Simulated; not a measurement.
Computed with DFT PBE, scalar-relativistic, plane waves, PAW. All cells share a 420 eV cutoff and Γ-centred k meshes spaced at most about 0.3 Å⁻¹ (about 0.25 or finer for metals, 2π included). No spin polarisation.

Each guess is relaxed in cell and atoms at zero pressure, on a coarse mesh first where it starts far from rest and then on a converged one. The steps can't lower the symmetry of the start, but it can rise. Energies are static (0 K, no zero-point motion).

Two unrelaxed guesses for Hf₃Si₂F:

Guess 1.

```xyz
6
Lattice="4.4704 0.0000 0.0000 -2.2352 3.8715 0.0000 0.0000 0.0000 6.0009" Properties=species:S:1:pos:R:3 pbc="T T T"
Hf    2.2352    0.0000    3.0005
Hf   -1.1176    1.9358    3.0005
Hf    1.1176    1.9358    3.0005
Si    0.0000    0.0000    1.9874
Si    0.0000    0.0000    4.0135
F     0.0000    0.0000    0.0000
```

Guess 2.

```xyz
6
Lattice="4.0947 0.0000 0.0000 -2.0474 3.5461 0.0000 0.0000 0.0000 8.9201" Properties=species:S:1:pos:R:3 pbc="T T T"
Hf    2.0474    1.1820    4.4601
Hf    0.0000    0.0000    0.0000
Hf    0.0000    0.0000    4.4601
Si    0.0000    2.3641    2.2449
Si    0.0000    2.3641    6.6752
F     2.0474    1.1820    0.0000
```

Question: Do they relax into the same structure? If not, which is lower?

Answer: No. Guess 2 ends lower, by 0.53 eV/atom. Guess 1: P6/mmm at 17.3 Å³/atom → P6/mmm at 26.5 Å³/atom; Guess 2: P-6m2 at 21.6 Å³/atom → P-6m2 at 17.2 Å³/atom. Counting Hf or Si atoms around F (for each partner element, those within 1.25 times its shortest distance or 1.15 times the sum of covalent radii, where it is the nearest in units of that sum or under 1.3), the end of guess 1 has F 2 and the end of guess 2 has F 5. The end of guess 1 holds Si–Si pairs (shortest 2.49 Å); in the end of guess 2 the shortest Si–Si distance is 2.55 Å, near bonding range too. End of guess 1. Conventional cell: a = 5.431 Å, c = 6.213 Å. Around Hf lie 4 Hf at 2.72 Å and 4 Si at 2.99 Å; Si is surrounded by 1 F at 1.86 Å, 1 Si at 2.49 Å and 6 Hf at 2.99 Å; F is surrounded by 2 Si at 1.86 Å. End of guess 2. Conventional cell: a = 4.541 Å, c = 5.790 Å. Hf on its first site has 3 Hf at 2.62 Å, 2 F at 2.90 Å and 6 Si at 2.92 Å; around Si lie 1 Si at 2.55 Å, 9 Hf at 2.92–3.08 Å, 3 F at 3.08 Å and 1 Si at 3.24 Å; F has 3 Hf at 2.62 Å, 2 Hf at 2.90 Å and 6 Si at 3.08 Å; 2 more sites not described.

Ends held by symmetry can be saddle points. These runs have no spin–orbit coupling, which can matter for Hf. A magnetic state wasn't ruled out in cells without spin, among them P-6m2, P6/mmm.
